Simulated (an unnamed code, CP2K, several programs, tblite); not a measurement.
Energy against volume for BaCaSe2, ordered on the rocksalt lattice (R-3m) with 4 atoms a cell, at fixed shape and fractional coordinates, computed by several methods (PBE and r2SCAN, where shown, with plane waves in the unnamed code); the cell shown is that of r2SCAN. With free coordinates or axes held, a curve is too stiff, and on another method's shape its minimum isn't the method's own volume. It is trigonal, R-3m (No. 166); a = 4.442 Å, c = 21.889 Å in the conventional setting, 31.16 Å³ an atom. Ca is surrounded by 6 Se at 3.04 Å; Ba is surrounded by 6 Se at 3.26 Å; Se is surrounded by 3 Ca at 3.04 Å and 3 Ba at 3.26 Å. The calculation is spin-unpolarised, and the structure need not be a phase that has been made. Energies count from each curve's lowest point; fits are third-order Birch-Murnaghan.

```
Ca Ba Se
1.0
     2.22078    1.28217    7.29633
    -2.22078    1.28217    7.29633
     0.00000   -2.56433    7.29633
Ca Ba Se
1 1 2
Direct
  0.00000 0.00000 0.00000
  0.50000 0.50000 0.50000
  0.25880 0.25880 0.25880
  0.74120 0.74120 0.74120
```

GFN2-xTB (tblite), on the shape of the cell shown, as a cluster of 108 atoms at the zone centre:
```tsv
V (Å³/atom)	E (meV/atom)
27.424	29.37
29.294	21.70
31.163	0.00
33.033	15.89
34.903	37.39
```
The points scatter about the fit by more than 0.3 meV an atom, so no fit is quoted.

light PBE (260 eV and a coarse mesh), on the shape of the cell shown:
```
V (Å³/atom)  E (meV/atom)
     28.670         37.97
     29.917         14.07
     31.163          0.00
     32.410          4.22
     33.656         18.93
     34.903         40.24
```
The points scatter about the fit by more than 0.3 meV an atom, since at so low a cutoff the number of plane waves jumps with the volume, so no fit is quoted.

PBE, on the shape of its own relaxed cell:

| V (Å³/atom) | E (meV/atom) |
| --- | --- |
| 29.528 | 16.26 |
| 30.470 | 3.85 |
| 31.412 | 0.00 |
| 32.355 | 3.46 |
| 33.297 | 13.16 |

V₀ = 31.41 Å³ an atom and B₀ = 41 GPa.

PBE/DZVP (CP2K), on the shape of the cell shown:
```
V (Å³/atom)  E (meV/atom)
     27.424        110.44
     29.294         32.63
     31.163          0.00
     33.033          0.52
     34.903         25.40
```
V₀ = 32.04 Å³ an atom and B₀ = 42 GPa.

Task: r2SCAN, on the shape of its own relaxed cell, gives
```tsv
V (Å³/atom)	E (meV/atom)
29.294	17.43
30.228	4.13
31.163	0.00
32.098	3.70
33.033	14.08
```
What equilibrium volume and bulk modulus follow?

Result: V₀ = 31.16 Å³ an atom and B₀ = 45 GPa.

Wall time of the runs, where recorded: PBE single point in the unnamed code (11 runs, 4 atoms), 1.2 to 6 s each on 2 threads; r2SCAN single point in the unnamed code (5 runs, 4 atoms), 11 to 12 s each on 2 threads. They ran on Arm Neoverse V1. The times give a sense of scale. The hosts were shared, and the unnamed code was a development build.
